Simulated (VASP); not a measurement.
# Si (Imma) in VASP: a series of runs, part 2 of 2

VASP 6.6.1.

## 3. Band structure, LDA

This run uses another cell than the first one, of 20.24 Å³/atom, 0.989 times its volume.

POSCAR reads:

```
Si                                      
1.0
    3.8596256218      0.0000000000      0.0000000000
    0.0000000000      5.4583349000      0.0000000000
    0.0000000000      0.0000000000      3.8435649349
  Si            
     4
Direct
     0.0000000000000000    0.9997335735227938    0.0000000000000000
     0.5000000000000000    0.4997335735227938    0.5000000000000000
     0.0000000000000000    0.2502664264772062    0.5000000000000000
     0.5000000000000000    0.7502664264772062    0.0000000000000000
```

INCAR.step1 reads:

```
ALGO = Fast
EDIFF = 1E-6
ENCUT = 220
ISIF = 2
ISMEAR = 0
LASPH = T
LCHARG = T
LREAL = F
LWAVE = F
NBANDS = 16
NELM = 80
PREC = Accurate
SIGMA = 0.02
```

KPOINTS.step1 reads:

```
k-points
0
Gamma
  3 2 3
```

INCAR.step2 reads:

```
ALGO = Fast
EDIFF = 1E-6
ENCUT = 220
ICHARG = 11
ISIF = 2
ISMEAR = 0
LASPH = T
LCHARG = F
LREAL = F
LWAVE = F
NBANDS = 16
NELM = 80
PREC = Accurate
SIGMA = 0.05
```

KPOINTS.step2 reads:

```
path GXSYGZURTZ,YT,UX,SR
20
line-mode
reciprocal
 0.0000000000  0.0000000000  0.0000000000  G
 0.0000000000  0.0000000000  0.5000000000  X

 0.0000000000  0.0000000000  0.5000000000  X
 0.5000000000  0.0000000000  0.5000000000  S

 0.5000000000  0.0000000000  0.5000000000  S
 0.5000000000  0.0000000000  0.0000000000  Y

 0.5000000000  0.0000000000  0.0000000000  Y
 0.0000000000  0.0000000000  0.0000000000  G

 0.0000000000  0.0000000000  0.0000000000  G
 0.0000000000  0.5000000000  0.0000000000  Z

 0.0000000000  0.5000000000  0.0000000000  Z
 0.0000000000  0.5000000000  0.5000000000  U

 0.0000000000  0.5000000000  0.5000000000  U
 0.5000000000  0.5000000000  0.5000000000  R

 0.5000000000  0.5000000000  0.5000000000  R
 0.5000000000  0.5000000000  0.0000000000  T

 0.5000000000  0.5000000000  0.0000000000  T
 0.0000000000  0.5000000000  0.0000000000  Z

 0.5000000000  0.0000000000  0.0000000000  Y
 0.5000000000  0.5000000000  0.0000000000  T

 0.0000000000  0.5000000000  0.5000000000  U
 0.0000000000  0.0000000000  0.5000000000  X

 0.5000000000  0.0000000000  0.5000000000  S
 0.5000000000  0.5000000000  0.5000000000  R
```

Potentials or basis: VASP PAW LDA potentials, release 64 (Si).

The run is started by

```console
> cat potpaw_LDA.64/Si/POTCAR > POTCAR
> cp INCAR.step1 INCAR
> cp KPOINTS.step1 KPOINTS
> mpirun -np 1 vasp_std > vasp.out
> cp INCAR.step2 INCAR
> cp KPOINTS.step2 KPOINTS
> mpirun -np 1 vasp_std > vasp.out
```

Wall time 27 s (1 thread of Intel Xeon Platinum 8488C (Sapphire Rapids), shared host); peak memory 0.16 GiB.

The run converged, but a check on its numbers failed (symmetry, net force, bounds or a known fault of this set-up), so they aren't taken as properties of the crystal.

Caveat: the k mesh is coarse (spacing up to 0.58 Å⁻¹), so the values aren't converged; the cutoff lies under the usual one of these potentials, so the numbers hold a large basis-set error; the log is that of the step along the path at fixed density, whose energy, stress, charges and moments have no meaning; the mesh misses the band edges, which the band path finds closer together.

## 4. Band structure, LDA

This run uses another cell than the first one, of 20.03 Å³/atom, 0.978 times its volume.

POSCAR reads:

```
Si                                      
1.0
    3.8596256218      0.0000000000      0.0000000000
    0.0000000000      5.4583349000      0.0000000000
    0.0000000000      0.0000000000      3.8033392323
  Si            
     4
Direct
     0.0000000000000000    0.9990643850640303    0.0000000000000000
     0.5000000000000000    0.4990643850640304    0.5000000000000000
     0.0000000000000000    0.2509356149359696    0.5000000000000000
     0.5000000000000000    0.7509356149359697    0.0000000000000000
```

INCAR.step1 reads:

```
ALGO = Fast
EDIFF = 1E-7
ENCUT = 520
GGA = CA
ISIF = 2
ISMEAR = 0
LASPH = True
LCHARG = True
LREAL = False
LWAVE = False
NBANDS = 16
NELM = 80
PREC = Accurate
SIGMA = 0.02
```

KPOINTS.step1 reads:

```
k-points
0
Gamma
  6 5 6
```

INCAR.step2 reads:

```
ALGO = Fast
EDIFF = 1E-7
ENCUT = 520
GGA = CA
ICHARG = 11
ISIF = 2
ISMEAR = 0
LASPH = True
LCHARG = False
LREAL = False
LWAVE = False
NBANDS = 16
NELM = 80
PREC = Accurate
SIGMA = 0.05
```

Changes to KPOINTS.step2 since step 3:

```diff
@@ -1,3 +1,3 @@
 path GXSYGZURTZ,YT,UX,SR
-20
+15
 line-mode
```

The run is started by

```console
> cat potpaw_LDA.64/Si/POTCAR > POTCAR
> cp INCAR.step1 INCAR
> cp KPOINTS.step1 KPOINTS
> mpirun -np 1 vasp_std > vasp.out
> cp INCAR.step2 INCAR
> cp KPOINTS.step2 KPOINTS
> mpirun -np 1 vasp_std > vasp.out
```

It took 82 s on 1 thread of Intel Xeon 6975P-C (Granite Rapids), shared host; peak memory 0.25 GiB.

The run converged. Its results:

| Item | Value |
| --- | --- |
| Band gap on the k mesh | 0.42 eV |
| Band gap along the path | 0.40 eV |

Levels at the corners of the path, in eV from the valence-band top:
```
point  band 6  band 7  band 8  band 9  band 10  band 11
    Γ   -0.14   -0.12    0.00    0.45     0.66     2.35
    X   -3.88   -1.44   -1.44    2.24     2.24     4.61
    X   -3.88   -1.44   -1.44    2.24     2.24     4.61
    S   -2.96   -2.96   -2.96    0.50     0.50     0.50
    S   -2.96   -2.96   -2.96    0.50     0.50     0.50
    Y   -3.90   -1.31   -1.31    2.40     2.40     4.70
    Y   -3.90   -1.31   -1.31    2.40     2.40     4.70
    Γ   -0.14   -0.12    0.00    0.45     0.66     2.35
    Γ   -0.14   -0.12    0.00    0.45     0.66     2.35
    Z   -2.04   -1.86   -1.86    0.99     0.99     2.94
    Z   -2.04   -1.86   -1.86    0.99     0.99     2.94
    U   -1.33   -1.31   -1.31    1.27     1.27     3.17
    U   -1.33   -1.31   -1.31    1.27     1.27     3.17
    R   -3.96   -3.96   -3.96    4.03     4.03     4.03
    R   -3.96   -3.96   -3.96    4.03     4.03     4.03
    T   -1.30   -1.18   -1.18    1.41     1.41     3.18
    T   -1.30   -1.18   -1.18    1.41     1.41     3.18
    Z   -2.04   -1.86   -1.86    0.99     0.99     2.94
    Y   -3.90   -1.31   -1.31    2.40     2.40     4.70
    T   -1.30   -1.18   -1.18    1.41     1.41     3.18
    U   -1.33   -1.31   -1.31    1.27     1.27     3.17
    X   -3.88   -1.44   -1.44    2.24     2.24     4.61
    S   -2.96   -2.96   -2.96    0.50     0.50     0.50
    R   -3.96   -3.96   -3.96    4.03     4.03     4.03
```

Caveat: the log is that of the step along the path at fixed density, whose energy, stress, charges and moments have no meaning.

## 5. Band structure, LDA

This run uses another cell than the first one, of 20.03 Å³/atom, 0.978 times its volume.

POSCAR reads:

```
Si                                      
1.0
    3.8596256218      0.0000000000      0.0000000000
    0.0000000000      5.4583349000      0.0000000000
    0.0000000000      0.0000000000      3.8033111957
  Si            
     4
Direct
     0.0000000000000000    0.9990631734980542    0.0000000000000000
     0.5000000000000000    0.4990631734980540    0.5000000000000000
     0.0000000000000000    0.2509368265019460    0.5000000000000000
     0.5000000000000000    0.7509368265019458    0.0000000000000000
```

INCAR.step1 reads:

```
SYSTEM = Si
  ALGO = Normal
  EDIFF = 1E-7
  ENCUT = 520
  ISIF = 2
  ISMEAR = 0
  LASPH = .TRUE.
  LCHARG = .TRUE.
  LREAL = .FALSE.
  LWAVE = .FALSE.
  NBANDS = 16
  NELM = 80
  PREC = Accurate
  SIGMA = 0.02
```

KPOINTS.step1 reads:

```
k-points
0
G
  6 5 6
  0 0 0
```

INCAR.step2 reads:

```
SYSTEM = Si
  ALGO = Normal
  EDIFF = 1E-7
  ENCUT = 520
  ICHARG = 11
  ISIF = 2
  ISMEAR = 0
  LASPH = .TRUE.
  LCHARG = .FALSE.
  LREAL = .FALSE.
  LWAVE = .FALSE.
  NBANDS = 16
  NELM = 80
  PREC = Accurate
  SIGMA = 0.05
```

KPOINTS.step2 is that of step 4.

The run is started by

```console
> cat potpaw_LDA.64/Si/POTCAR > POTCAR
> cp INCAR.step1 INCAR
> cp KPOINTS.step1 KPOINTS
> mpirun -np 1 vasp_std > vasp.out
> cp INCAR.step2 INCAR
> cp KPOINTS.step2 KPOINTS
> mpirun -np 1 vasp_std > vasp.out
```

It took 2.1 min on 1 thread of Intel Xeon Platinum 8259CL at 2.50GHz (Skylake/Cascade Lake), shared host; peak memory 0.26 GiB.

It converged, with:

| Item | Value |
| --- | --- |
| Band gap on the k mesh | 0.42 eV |
| Band gap along the path | 0.40 eV |

Levels at the corners of the path, in eV from the valence-band top:
```
point  band 6  band 7  band 8  band 9  band 10  band 11
    Γ   -0.14   -0.12    0.00    0.45     0.66     2.35
    X   -3.88   -1.44   -1.44    2.24     2.24     4.60
    X   -3.88   -1.44   -1.44    2.24     2.24     4.60
    S   -2.96   -2.96   -2.96    0.50     0.50     0.50
    S   -2.96   -2.96   -2.96    0.50     0.50     0.50
    Y   -3.91   -1.31   -1.31    2.40     2.40     4.70
    Y   -3.91   -1.31   -1.31    2.40     2.40     4.70
    Γ   -0.14   -0.12    0.00    0.45     0.66     2.35
    Γ   -0.14   -0.12    0.00    0.45     0.66     2.35
    Z   -2.04   -1.86   -1.86    0.99     0.99     2.94
    Z   -2.04   -1.86   -1.86    0.99     0.99     2.94
    U   -1.33   -1.31   -1.31    1.27     1.27     3.17
    U   -1.33   -1.31   -1.31    1.27     1.27     3.17
    R   -3.96   -3.96   -3.96    4.03     4.03     4.03
    R   -3.96   -3.96   -3.96    4.03     4.03     4.03
    T   -1.30   -1.18   -1.18    1.41     1.41     3.18
    T   -1.30   -1.18   -1.18    1.41     1.41     3.18
    Z   -2.04   -1.86   -1.86    0.99     0.99     2.94
    Y   -3.91   -1.31   -1.31    2.40     2.40     4.70
    T   -1.30   -1.18   -1.18    1.41     1.41     3.18
    U   -1.33   -1.31   -1.31    1.27     1.27     3.17
    X   -3.88   -1.44   -1.44    2.24     2.24     4.60
    S   -2.96   -2.96   -2.96    0.50     0.50     0.50
    R   -3.96   -3.96   -3.96    4.03     4.03     4.03
```

Caveat: the log is that of the step along the path at fixed density, whose energy, stress, charges and moments have no meaning.
